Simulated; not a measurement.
Computed with DFT PBE, scalar-relativistic, plane waves, PAW. All cells share a 420 eV cutoff and Γ-centred k meshes spaced about 0.3 Å⁻¹ or finer (0.25 for metals, 2π included). No spin polarisation.

These are static total energies at zero pressure.

Compare these two cells of InAg₄Cl₃, each relaxed at this level.

A. Space group P-4m2 (No. 115), tetragonal, a = 3.685 Å, c = 15.545 Å. In is surrounded by 4 Ag at 2.77 Å; Ag on its first site has 2 Cl at 2.68 Å and 2 In at 2.77 Å; Ag on its second site has 4 Cl at 2.63 Å; Cl on a site of symmetry -4m2 is surrounded by 4 Ag at 2.63 Å; Cl on a site of symmetry 2mm has 4 Ag at 2.63–2.68 Å.

B. Space group P3m1 (No. 156), trigonal, a = 7.271 Å, c = 6.154 Å. In has 3 Cl at 2.67 Å and 3 Ag at 3.21 Å; Ag on a site of symmetry m is surrounded by 1 Cl at 2.53 Å, 3 Ag at 2.74–2.85 Å and 1 In at 3.21 Å; around Ag on a site of symmetry 3m lie 3 Cl at 2.64 Å and 3 Ag at 2.74 Å; around Cl lie 2 Ag at 2.53–2.64 Å and 1 In at 2.67 Å.

**Question.** Which would you expect to be lower, and how large is the difference?

**Answer.** B is lower, by 30 meV/atom. A has space group P-4m2 (No. 115), 26.4 Å³/atom and no gap on its mesh; B has space group P3m1 (No. 156), 35.2 Å³/atom and a gap of 0.95 eV. Counting Cl atoms around Ag and In (those within 1.25 times the shortest such distance or 1.15 times the sum of covalent radii; the shortest distance is added where it is long for a bond; a slash parts the counts of unlike sites), A has In 2 from 4.0 Å, Ag 2/4 and B has In 3, Ag 1/3. The lower one is the more open, so pressure narrows the difference. Both come from trial cells of a structure search, whose lowest cell (R3m, 30.6 Å³/atom) lies 80 meV/atom below the lower of the two.

Kohn–Sham gaps at this level usually fall short of measured ones. The zero gap of P-4m2 may come from the functional, which often closes small gaps, or the cell may be a true semimetal. Trial moments fell under 0.15 μB along the way in P-4m2; another start might hold them. Cells relaxed within their symmetry can be saddle points. Some types were kept out of the candidates beforehand, so the set may lack a known form.

Wall times with 8 atoms in the input, where recorded: PBE single point (2 runs), 36 s each; PBE cell relaxation (3 runs), 83 s to 3.2 min each. They ran on one thread of Arm Neoverse V2. Launch command: `dft run input.yaml --threads 1 --pin off --max-ram 2560MiB --backend cpu --events-out ev --progress --plain --runs-dir out`. Each time covers all that its run computed. The hosts were shared, so the times are rough. The program was a development build.
